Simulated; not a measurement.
Level of theory: DFT PBE, scalar-relativistic, plane waves, PAW. All cells share a 420 eV cutoff and Γ-centred k meshes spaced at most about 0.3 Å⁻¹ (about 0.25 or finer for metals, 2π included). No spin polarisation.

Temperature and zero-point effects are left out.

Problem. Order these relaxed structures of Hf2MgO2 by energy, lowest first, with the energy over the lowest of them.
A.

Space group I4/mmm (No. 139). a = 3.022 Å, b = 3.022 Å, c = 16.268 Å, α = 90.00°, β = 90.00°, γ = 90.00°
```json
{"atom": "Mg", "site": "2a", "symmetry": "4/mmm", "x": "0.0000", "y": "0.0000", "z": "0.0000"}
{"atom": "Hf", "site": "4e", "symmetry": "4mm", "x": "0.5000", "y": "0.5000", "z": "0.1737"}
{"atom": "O", "site": "4e", "symmetry": "4mm", "x": "0.5000", "y": "0.5000", "z": "0.3696"}
```

B.

Space group P4/nmm:1 (No. 129). a = 3.907 Å, b = 3.907 Å, c = 9.821 Å, α = 90.00°, β = 90.00°, γ = 90.00°
```json
{"atom": "Mg", "site": "2c", "symmetry": "4mm", "x": "0.5000", "y": "0.0000", "z": "0.2340"}
{"atom": "Hf", "site": "2a", "symmetry": "-4m2", "x": "0.0000", "y": "0.0000", "z": "0.0000"}
{"atom": "Hf", "site": "2c", "symmetry": "4mm", "x": "0.5000", "y": "0.0000", "z": "0.6128"}
{"atom": "O", "site": "2b", "symmetry": "-4m2", "x": "0.0000", "y": "0.0000", "z": "0.5000"}
{"atom": "O", "site": "2c", "symmetry": "4mm", "x": "0.5000", "y": "0.0000", "z": "0.8412"}
```

C.

Space group P-3m1 (No. 164). a = 3.428 Å, b = 3.428 Å, c = 8.177 Å, α = 90.00°, β = 90.00°, γ = 120.00°
| atom | site | symmetry | x | y | z |
| --- | --- | --- | --- | --- | --- |
| Mg | 1a | -3m. | 0.0000 | 0.0000 | 0.0000 |
| Hf | 2d | 3m. | 0.3333 | 0.6667 | 0.6896 |
| O | 2d | 3m. | 0.3333 | 0.6667 | 0.4024 |

Solution. A (0 meV/atom), C (51 meV/atom), B (577 meV/atom). Counting O atoms around Hf and Mg (those within 1.25 times the shortest such distance or 1.15 times the sum of covalent radii; a plus sign parts nearer from farther groups; the shortest distance is added where it is long for a bond; a slash parts the counts of unlike sites): A has Hf 4, Mg 2; C has Hf 3+1, Mg 6 from 3.8 Å; B has Hf 4/5, Mg 4+4 from 2.9 Å. All come from invented guesses.

These runs have no spin–orbit coupling, which can matter for Hf. Cells relaxed within their symmetry can be saddle points. Some candidate types were left out of the draw beforehand, so a known form may be missing.
